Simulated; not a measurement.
Level of theory: DFT, PBE+U (U_eff = 6 eV on X's open shell), scalar-relativistic, collinear spin; plane waves to 420 eV with PAW datasets, 6×6×4 k-mesh, Gaussian smearing of 0.05 eV. The datasets are the program's generated set soft_2.

A compound XS has these computed properties.

- Space group: P6_3/mmc (No. 194)
- Conventional cell: a = 5.036 Å, b = 5.036 Å, c = 5.943 Å, α = 90.00°, β = 90.00°, γ = 120.00°
- Volume: 32.63 Å³/atom
- Band gap: 1.29 eV
- Smallest direct gap: 1.71 eV (over both spins)
- Magnetic state: ferromagnetic
- Site spin moments: X 6.86; S -0.06 μB
- Spin moment of the cell: 14.00 μB
- Bader charges: X 1.41; S -1.41 e
- f electrons (orthogonalised atomic orbitals): X 7.00
- Bulk modulus (Birch–Murnaghan): 39 GPa
- Pressure derivative B0′: 4.2

Sites: X on 2c, S on 2d.

Problem. Which element is X?
A. Eu
B. Pm
C. Gd
D. Sm

Solution. A. X is Eu, so the compound is EuS.

This is a trial structure: such lanthanide and actinide compounds mostly take the rock-salt structure.

For elements this heavy, spin–orbit coupling would shift levels and gaps; it isn't included here. The run wasn't fully tested for a lower electronic state. Site moments are of spin, integrated over atomic spheres. The moments were started parallel, and the real magnetic order may be another.

Run times: 8 of the runs behind this (inputs of 4 atoms) took 13 to 54 s of wall time each (median 22 s), on 2 threads of Intel Xeon Platinum 8488C (Sapphire Rapids). Launch command: `dft run input.yaml --threads 2 --pin off --max-ram 2662MiB --backend cpu --events-out ev --progress --plain --runs-dir out`. The hosts were shared, and the program was a development build.
